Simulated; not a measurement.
# Two states of RbVF3

```
Rb F V
1.0
     4.05188    0.00115   -0.05385
     0.00115    4.17721   -0.03108
    -0.05385   -0.03108    4.09543
Rb F V
1 3 1
Direct
  0.00994 0.99668 0.97026
  0.53325 0.48135 0.03331
  0.01548 0.50423 0.56486
  0.50138 0.01872 0.51978
  0.48441 0.47304 0.49988
```

The numbers come from plane-wave PAW DFT: r2SCAN, 500 eV, 5×4×5 (shifted by 0, 0, 0.5 steps) k points, fermi-dirac occupations (width 0.1 eV). Nothing was relaxed.

State A: no moments (no spin polarisation). State B: V5 up (collinear spin).

Question: Compare the two self-consistent states.

Answer: State B is lower by 493.6 meV an atom at zero smearing; in free energy at this smearing B lies -468.9 meV an atom from A.

| state | free energy (meV/atom) | largest moment in a small sphere (μB) | net moment (μB/cell) | gap on mesh (eV) | pressure (GPa) | largest force (eV/Å) |
| --- | --- | --- | --- | --- | --- | --- |
| A | 468.9 | 0.00 | 0.00 | metal | 5.1 | 3.34 |
| B | 0.0 | 2.09 | 3.00 | 1.98 | 8.9 | 3.18 |

Origin: a strained cell with displaced atoms, so it need not be a known compound. Caveats: an odd or shifted mesh can miss the band edges, so this level's true gap may be smaller; atoms or cell far from equilibrium; odd electron count without spin polarisation, so a magnetic state may lie lower; correlation that this level lacks may open a gap in such a compound; the k mesh is coarse if the cell is a metal.

Cost: of two timed runs behind this (inputs of 5 atoms), the shorter took 37 s of wall time and the longer 47 s, on one thread (processor not recorded). The program was a development build.
